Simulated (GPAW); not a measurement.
Moving the functional in OsTe2

It takes space group Fm-3m (No. 225, cubic). The conventional cell has a = 6.711 Å, b = 6.711 Å, c = 6.711 Å, α = 90.00°, β = 90.00°, γ = 90.00°. Around Os (site symmetry m-3m) lie 8 Te at 2.91 Å. Around Te (site symmetry -43m) lie 4 Os at 2.91 Å.

The cell comes from a database or a generator and needn't be the stable form of this composition.

Kept alike: task band structure; k mesh 7 × 7 × 7; occupations fermi-dirac, width 0.05 eV; no spin polarisation. Program: GPAW, potentials by row: PAW data sets generated for this functional (BLYP, PBEsol); the program's PAW data sets (release 1.2.1) made for this functional (LDA, RPBE, revPBE); GPAW PAW data sets (gpaw-data 1.2.1) (PBE, r2SCAN on files made for PBE), cutoff 600 eV. The mesh is that of the run's cell of 3 atoms. No spin-orbit coupling.

```csv
functional,pressure (GPa)
BLYP,-1.91
LDA,-14.48
PBE,-8.54
PBEsol,-12.64
RPBE,-6.64
r2SCAN,-9.69
revPBE,-7.18
```

Pressure is positive in compression; the values hold the error of the finite cutoff, so their zero can differ a little from the energy's minimum. For a metal such a mesh leaves the last digits unconverged.

Question: What does the functional change here?

Answer: The pressure runs from -14.48 (LDA) to -1.91 GPa (BLYP). From PBE: BLYP +6.63; LDA -5.94; PBEsol -4.10; RPBE +1.90; r2SCAN -1.15; revPBE +1.36. A positive pressure means that the functional's own cell is larger than the one given, a negative one that it is smaller.

Wall-clock times with 3 atoms in the input: RPBE band structure, 51 s; revPBE band structure, 51 s; LDA band structure, 52 s; PBE band structure, 52 s; PBEsol band structure, 54 s; BLYP band structure, 61 s; r2SCAN band structure, 2.6 min. They ran on one thread of Intel Xeon 6975P-C (Granite Rapids). This isn't a like-for-like benchmark. The hosts were shared with other jobs, which can slow a run.
